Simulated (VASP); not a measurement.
A run of VASP 6.6.1 is set up as follows.

Contents of INCAR:

```
  PREC = Accurate
  ENCUT = 520
  EDIFF = 1E-6
  ISMEAR = 0
  SIGMA = 0.02
  LREAL = F
  LASPH = T
  NELM = 60
  ALGO = Fast
  ISIF = 2
  LWAVE = F
  LCHARG = T
  GGA = PE
  LELF = T
  LVHAR = T
  NBANDS = 15
```

Contents of KPOINTS:

```
Automatic mesh
0
Gamma
  12 12 8
```

Contents of POSCAR:

```
MgF2
1.0
    3.3394534882      0.0000000000      0.0000000000
   -1.6697267441      2.8920515555      0.0000000000
    0.0000000000      0.0000000000      3.4349421026
Mg F
1 2
Direct
    0.6666666667      0.3333333333      0.5000000000
    0.0000000000      0.0000000000      0.5000000000
    0.3333333333      0.6666666667      0.0000000000
```

Potentials or basis: VASP PAW PBE potentials, release 64 (Mg, F).

The run is started by

```bash
$ cat potpaw_PBE.64/Mg/POTCAR potpaw_PBE.64/F/POTCAR > POTCAR
$ mpirun -np 1 vasp_std > vasp.out
```

**Question.** Estimate the pressure.

**Answer.** -0.7 GPa.

**Question.** Estimate the band gap on the k mesh.

**Answer.** 4.86 eV, indirect (least direct gap 4.88 eV).

Stress tensor (GPa, compression positive):
```
-0.82  0.00  0.00
 0.00 -0.82  0.00
 0.00  0.00 -0.60
```

A k mesh can miss the band edges.

Cost: the PBE single point behind this (3 atoms in its input) took 43 s on one MPI rank of Intel Xeon Platinum 8375C (Ice Lake). The host was shared with other jobs, which can slow a run.
